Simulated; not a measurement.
Level of theory: DFT PBE, scalar-relativistic, plane waves, PAW. All cells share a 420 eV cutoff and Γ-centred k meshes spaced about 0.3 Å⁻¹ or finer (0.25 for metals, 2π included). No spin polarisation in the final relaxations.

All energies are static (0 K, no zero-point motion). All come from trial cells, and lower structures may exist.

Task: These unrelaxed guesses for SiP7 are each relaxed within their symmetry. Order them by the energy at which they end, lowest first.
A.

```xyz
8
Lattice="3.3000 1.9053 3.9333 -3.3000 1.9053 3.9333 0.0000 -3.8105 3.9333" Properties=species:S:1:pos:R:3 pbc="T T T"
Si    0.0000    0.0000    0.0000
P     1.6500   -0.9526    3.9333
P     0.0000    0.0000    6.6316
P    -1.6500   -0.9526    3.9333
P     0.0000    1.9053    3.9333
P    -1.6500    0.9526    2.6943
P     1.6500    0.9526    2.6943
P     0.0000   -1.9053    2.6943
```

B.

```xyz
16
Lattice="6.5000 0.0000 0.0000 -3.2500 5.6292 0.0000 0.0000 0.0000 8.3000" Properties=species:S:1:pos:R:3 pbc="T T T"
Si    0.0000    0.0000    1.1786
Si    0.0000    0.0000    7.1214
P     3.2500    0.0000    6.7230
P     1.6250    0.9382    5.6025
P    -1.6250    2.8146    6.7230
P     3.2500    3.7528    5.6025
P     1.6250    2.8146    6.7230
P     4.8750    0.9382    5.6025
P     0.0000    3.7528    5.4780
P     3.2500    0.0000    1.5770
P     1.6250    4.6910    2.6975
P    -1.6250    4.6910    2.6975
P     1.6250    2.8146    1.5770
P     0.0000    1.8764    2.6975
P    -1.6250    2.8146    1.5770
P     3.2500    1.8764    2.8220
```

C.

```xyz
8
Lattice="4.4000 0.0000 0.0000 0.0000 3.3200 0.0000 0.0000 0.0000 10.3000" Properties=species:S:1:pos:R:3 pbc="T T T"
Si    0.3564    0.0000    1.0506
P     2.5564    1.6600    9.2494
P     1.8436    1.6600    1.0506
P     4.0436    0.0000    9.2494
P     2.5564    0.0000    4.0994
P     1.8436    0.0000    6.2006
P     0.3564    1.6600    6.2006
P     4.0436    1.6600    4.0994
```

Result: A (ends in R3m, 0 meV/atom), B (ends in P-3m1, 48 meV/atom), C (ends in Pm, 60 meV/atom).

The k mesh leaves some 4 meV/atom of noise in the energy of each metallic cell. No dispersion correction is applied, so the spacing and binding between layers, chains or molecules are poorly described (P-3m1, Pm), and this can change margins and order among such cells. In R3m, Pm an odd number of electrons in the primitive cell allows no gap without spin; a larger cell or a magnetic state could open one. A magnetic state wasn't ruled out in cells without spin, among them R3m, Pm. With atoms moved at random, R3m came back. Without a clear test, and held by symmetry: P-3m1 and Pm. Some types were kept out of the candidates beforehand, so the set may lack a known form.

Timing: 6 of the runs behind this (PBE cell relaxation; inputs of 8 to 16 atoms) took 27 s to 11 min of wall time each (median 92 s), on one thread of Intel Xeon at 2.7 GHz. Launch command: `dft run input.yaml --threads 1 --pin off --max-ram 2560MiB --backend cpu --events-out ev --progress --plain --runs-dir out`. The hosts were shared, so the times are rough. The program was a development build.
